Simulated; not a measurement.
Method: DFT PBE, scalar-relativistic, plane waves, PAW. Settings: cutoff 420 eV, Γ-centred meshes spaced at most about 0.3 Å⁻¹, and about 0.25 Å⁻¹ or finer for metals (2π included), Gaussian smearing. No spin polarisation in the final relaxations.

Temperature and zero-point effects are left out.

Two forms of InWS3 were relaxed alike.

A. Space group Amm2 (No. 38), orthorhombic, a = 4.780 Å, b = 6.708 Å, c = 6.769 Å. Around In lie 1 S at 2.96 Å, 4 S at 3.18 Å, 2 S at 3.38 Å and 4 S at 3.60 Å; W has 6 S at 2.33–2.44 Å; around S on a site of symmetry mm2 lie 2 W at 2.40 Å, 1 In at 2.96 Å, 8 S at 3.34–3.41 Å and 2 In at 3.38 Å; S on a site of symmetry m has 2 W at 2.33–2.44 Å and 2 In at 3.18 Å.

B. Space group P6_3/mmc (No. 194), hexagonal, a = 6.910 Å, c = 5.590 Å. In is surrounded by 12 S at 3.44–3.45 Å; W has 6 S at 2.43 Å and 2 W at 2.80 Å; around S lie 2 W at 2.43 Å, 8 S at 3.43–3.48 Å and 4 In at 3.44–3.45 Å.

Task: Which form is favoured at zero pressure, and by what margin per atom?

Result: B is lower, by 128 meV/atom. A has space group Amm2 (No. 38), 21.7 Å³/atom and no gap on its mesh; B has the hexagonal perovskite (2H) type, space group P6_3/mmc (No. 194), 23.1 Å³/atom and no gap. Counting S atoms around In and W (those within 1.25 times the shortest such distance or 1.15 times the sum of covalent radii, 1.27 where that leaves under three; the shortest distance is added where it exceeds 1.18 times the sum of covalent radii), A has In 11 from 3.0 Å, W 6 and B has In 12 from 3.4 Å, W 6. The lower one is the more open, so pressure narrows the difference. Both come from invented guesses.

Spin–orbit coupling, which can matter for W, is left out. In Amm2 an odd number of electrons in the primitive cell allows no gap without spin; a larger cell or a magnetic state could open one. A magnetic state wasn't ruled out in cells without spin, among them P6_3/mmc. Cells relaxed within their symmetry can be saddle points.

Time and hardware: of two of the runs behind this (PBE cell relaxation; inputs of 5 to 10 atoms), the shorter took 4.3 min of wall time and the longer 9.9 min, on one thread of Intel Xeon at 2.5 GHz (Skylake/Cascade Lake). Launch command: `dft run input.yaml --threads 1 --pin off --max-ram 2560MiB --backend cpu --events-out ev --progress --plain --runs-dir out`. The hosts were shared, so the times are rough. The program was a development build.
